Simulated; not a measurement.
**TlCl: further runs on the relaxed cell**

An exercise on one series of results from a longer session: the logs are not shown, and one member is left open.

The COD entry's cell or inner coordinates are ideal or old and differ from later refinements, so a difference from it is no clean test against experiment.

Computed with an electronic-structure code (DFT PBE+D3(BJ), scalar-relativistic, plane waves, PAW, unless a step's input says otherwise).

1 further run of the same task is left out (set aside as unsound or not needed).

**The system as given**

Symmetry: Pm-3m, No. 221, cubic system. Conventional cell: a = 3.918 Å, b = 3.918 Å, c = 3.918 Å, α = 90.00°, β = 90.00°, γ = 90.00°. Around Tl (site symmetry m-3m) lie 8 Cl at 3.39 Å. Cl (site symmetry m-3m) has 8 Tl at 3.39 Å as nearest neighbours.

Structure file:

```cif
data_structure
_symmetry_space_group_name_H-M 'P 1'
_symmetry_Int_Tables_number 1
_cell_length_a 3.9177
_cell_length_b 3.9177
_cell_length_c 3.9177
_cell_angle_alpha 90.000
_cell_angle_beta 90.000
_cell_angle_gamma 90.000
_cell_volume 60.13
loop_
_atom_site_label
_atom_site_type_symbol
_atom_site_fract_x
_atom_site_fract_y
_atom_site_fract_z
_atom_site_occupancy
Tl1 Tl 0.00000 0.00000 0.00000 1
Cl1 Cl 0.50000 0.50000 0.50000 1
```

It is the result of an earlier relaxation at this level (volume 30.06 Å³/atom; gap on the mesh: 2.23 eV).

Set-up of the first run:

input.yaml reads:

```yaml
crystal:
  lattice:
    - [3.9176796992, 0.0, 0.0]
    - [0.0, 3.9176796992, 0.0]
    - [0.0, 0.0, 3.9176796992]
  atoms:
    - { symbol: Tl, position: [0.0, 0.0, 0.0] }
    - { symbol: Cl, position: [0.5, 0.5, 0.5] }
basis:
  ecutwfc: 420
kpoints:
  mp_grid: { grid: [8, 8, 8] }
  band_path:
    path:
      - [[0.0, 0.0, 0.0], [0.0, 0.5, 0.0], [0.5, 0.5, 0.0], [0.0, 0.0, 0.0], [0.5, 0.5, 0.5], [0.0, 0.5, 0.0]]
      - [[0.5, 0.5, 0.5], [0.5, 0.5, 0.0]]
    npoints: 14
hamiltonian:
  xc: pbe
  dispersion: d3bj
scf:
  occupations: { method: gaussian, width: 0.02 }
  n_extra_bands: 6
output:
  forces: true
  stress: true
  eigenvalues: true
  populations: true
  dos: { projected: true, de: 0.02, nscf_kmesh: { grid: [12, 12, 12] } }
  bader: true
  write_density: true
  write_potential: true
  elf: true
  volumetric_format: npy
```

Launch:

```console
$ dft run input.yaml --threads 1 --pin off --max-ram 2560MiB --backend cpu --events-out ev --progress --plain --runs-dir out
```

Steps of the session up to this table: Electronic structure at the relaxed geometry; The cell under PBEsol; Relaxing with LDA; Relaxing with PBE.

One table of the session follows, with a row left open; its other results are not shown here.

| functional | a (Å) | b (Å) | c (Å) | volume (Å³/atom) | gap on the mesh (eV) |
| --- | --- | --- | --- | --- | --- |
| PBE+D3(BJ) | 3.918 | 3.918 | 3.918 | 30.06 | 2.23 |
| PBEsol | ? | ? | ? | ? | ? |
| LDA | 3.695 | 3.695 | 3.695 | 25.23 | 1.57 |
| PBE | 3.900 | 3.900 | 3.900 | 29.65 | 2.20 |

Q: Estimate the row for PBEsol from the others.

**Answer.** a (Å): 3.770; b (Å): 3.770; c (Å): 3.770; volume (Å³/atom): 26.78; gap on the mesh (eV): 1.80. In the column «a (Å)» it lies between LDA (3.695) and PBE (3.900).

Caveats from the session: Warnings in the runs' records: dispersion switch in reach, relaxed geometry near dispersion switch.

Wall times with 2 atoms in the input, where recorded: PBE cell relaxation, 4 s; LDA cell relaxation, 4.9 s; PBEsol cell relaxation, 6 s; PBE+D3(BJ) cell relaxation, 7.2 s; PBE+D3(BJ) single point, 13 s. They ran on one thread of Intel Xeon 6975P-C (Granite Rapids). The times give a sense of scale, and aren't a controlled comparison. The hosts were shared, and the program was a development build.
